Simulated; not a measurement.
Structure: an ordered 8-atom cell of AlIn₃N₄ on the zincblende lattice (R3m), at its r2SCAN minimum. It is trigonal, R3m (No. 160); a = 3.418 Å, c = 33.840 Å in the conventional setting, 14.27 Å³ an atom. Around Al lie 4 N at 1.86–2.04 Å; around In lie 4 N at 2.13–2.19 Å; around In lie 4 N at 2.13–2.15 Å; around N lie 3 Al at 2.04 Å and 1 In at 2.19 Å; around N lie 4 In at 2.13–2.15 Å; around N lie 1 Al at 1.86 Å and 3 In at 2.13 Å.

3 runs of a plane-wave code on this cell differ in the functional (and in the settings that go with it). Levels are in eV from each run's valence top; v1 is the last filled band, c1 the first empty one.

Run A, mean stress +4.0 GPa (compression positive):
```
point     v5     v3     v1    c1    c2    c3
    Γ  -0.38  -0.35   0.00  0.13  2.58  2.80
    T  -0.63  -0.29  -0.04  1.22  1.58  3.48
   H₂  -3.10  -2.05  -1.56  4.50  4.91  5.29
```

Run B, mean stress 0.0 GPa (compression positive):
```
point     v5     v3     v1    c1    c2    c3
    Γ  -0.39  -0.35   0.00  0.43  2.95  3.22
    T  -0.64  -0.30  -0.04  1.48  1.92  3.92
   H₂  -3.15  -2.10  -1.59  4.94  5.36  5.75
```

Run C, mean stress -1.2 GPa (compression positive):
```
point     v5     v3     v1    c1    c2    c3
    Γ  -0.41  -0.35   0.00  1.09  3.71  3.96
    T  -0.69  -0.32  -0.04  2.11  2.58  4.70
   H₂  -3.36  -2.21  -1.67  5.60  6.07  6.47
```

Problem. Match the runs to PBE, r2SCAN, HSE06.

Solution. A is PBE, B is r2SCAN, C is HSE06. In order of the gap: PBE 0.13, r2SCAN 0.43, HSE06 1.09 eV. The stress vanishes for r2SCAN, which relaxed the cell.

Simulation only: spin-unpolarised, and no claim that this is the phase found in nature.

Spin-orbit coupling is left out, which matters wherever the heavy atoms make up the band edges.

The stress of a hybrid is loosely converged in these runs.

Wall times with 8 atoms in the input: PBE band structure, 5.1 s; r2SCAN single point, 12 s; PBE relaxation, 36 s; r2SCAN relaxation, 38 s; HSE06 single point, 3.9 min. They ran on 4 threads of Intel Xeon 6975P-C (Granite Rapids). Launch command: `dft run input.yaml --threads 4 --pin off --max-ram 6451MiB --backend cpu --events-out ev --progress --plain --runs-dir out`. The times give a sense of scale, and aren't a controlled comparison. The hosts were shared with other jobs. The program was a development build.
